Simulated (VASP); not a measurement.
# Sc: energy along a vibration (SMASS = -2)

Sc, Cmcm (no. 63), 2 atoms in the cell. PBEsol, energy along a line of displacements; PAW potentials Sc_sv (PBE set).

Space group without the displacement: Fm-3m (no. 225); Mode: transverse mode at X; Step along the mode (Å): 0.01.

## Input

INCAR:
```
GGA = PS ; PREC = Accurate
ENCUT = 340 ; EDIFF = 1E-8
ALGO = Normal ; LREAL = False
LASPH = True ; ISMEAR = 1
SIGMA = 0.15 ; ISYM = 0
LWAVE = False ; LCHARG = False
IBRION = 0 ; SMASS = -2
POTIM = 1 ; NSW = 9
NELMIN = 4 ; IWAVPR = 11
KPAR = 2
```

KPOINTS:
```
Automatic mesh
0
Gamma
  12 12 9
  0 0 0
```

POSCAR:
```
Sc
1.0
    2.2600000000      2.2600000000      0.0000000000
   -2.2600000000      2.2600000000      0.0000000000
    0.0000000000      0.0000000000      4.5200000000
Sc
2
Direct
   -0.0044247788      0.0044247788      0.0000000000
    0.5044247788      0.4955752212      0.5000000000

    0.0050000000   0.0000000000   0.0000000000
   -0.0050000000   0.0000000000   0.0000000000
```

Commands:
```
cat potpaw_PBE.64/Sc_sv/POTCAR > POTCAR
mpirun -np 2 vasp_std > vasp.out
```

## Result

- Harmonic frequency (THz, negative if unstable): 6.26
- Force constant (eV/Å²): 3.61
- Cubic term (eV/Å³): 0.0
- Quartic term (eV/Å⁴): -2

Energy along the mode:

| Displacement (Å) | Energy (meV) |
|---|---|
| -0.040 | 2.882 |
| -0.030 | 1.622 |
| -0.020 | 0.721 |
| -0.010 | 0.180 |
| 0.000 | 0.000 |
| 0.010 | 0.180 |
| 0.020 | 0.721 |
| 0.030 | 1.622 |
| 0.040 | 2.882 |

OSZICAR:
```
N       E                     dE             d eps       ncg     rms          rms(c)
DAV:   1     0.237701336681E+03    0.23770E+03   -0.88320E+03 20156   0.114E+03
DAV:   2    -0.313820543087E+01   -0.24084E+03   -0.23834E+03 25303   0.609E+02
DAV:   3    -0.143720385989E+02   -0.11234E+02   -0.10890E+02 31806   0.127E+02
DAV:   4    -0.145371824449E+02   -0.16514E+00   -0.16276E+00 29439   0.155E+01
DAV:   5    -0.145405322110E+02   -0.33498E-02   -0.33482E-02 32640   0.195E+00    0.832E+00
DAV:   6    -0.132821690925E+02    0.12584E+01   -0.27367E+00 24575   0.221E+01    0.250E+00
DAV:   7    -0.131230592912E+02    0.15911E+00   -0.65523E-01 25184   0.977E+00    0.764E-01
DAV:   8    -0.131131087927E+02    0.99505E-02   -0.29498E-02 27004   0.255E+00    0.262E-01
DAV:   9    -0.131117670895E+02    0.13417E-02   -0.76344E-03 26414   0.109E+00    0.285E-02
DAV:  10    -0.131117694152E+02   -0.23258E-05   -0.12348E-04 31981   0.171E-01    0.468E-03
DAV:  11    -0.131117682804E+02    0.11348E-05   -0.22023E-06 30488   0.174E-02    0.207E-03
DAV:  12    -0.131117690727E+02   -0.79235E-06   -0.47699E-07 29024   0.876E-03    0.647E-04
[... left out ...]
[... last step whole ...]
       N       E                     dE             d eps       ncg     rms          rms(c)
DAV:   1    -0.131106859785E+02    0.23430E-02   -0.23611E-01 24848   0.135E+01    0.530E-02
DAV:   2    -0.131117313437E+02   -0.10454E-02   -0.11496E-02 22353   0.110E+00    0.118E-02
DAV:   3    -0.131117681785E+02   -0.36835E-04   -0.38531E-04 32169   0.219E-01    0.101E-02
DAV:   4    -0.131117688865E+02   -0.70803E-06   -0.61588E-06 24499   0.654E-02    0.348E-03
DAV:   5    -0.131117689907E+02   -0.10425E-06   -0.42214E-07 32084   0.916E-03    0.195E-03
DAV:   6    -0.131117689075E+02    0.83225E-07   -0.31828E-07 27039   0.184E-02    0.385E-04
DAV:   7    -0.131117689115E+02   -0.39513E-08   -0.52078E-08 28392   0.363E-03
      9 T=   901. E= -.12995285E+02 F= -.13111769E+02 E0= -.13112321E+02  EK= 0.11648E+00 SP= 0.00E+00 SK= 0.00E+00
```

Limits: NELMIN = 4 forces that many electronic steps, so a loose EDIFF looks better here than it is.

VASP 6.6.1 took 478 s on 2 cores (Intel Xeon Platinum 8259CL @ 2.50GHz (Skylake/Cascade Lake)), a shared host.
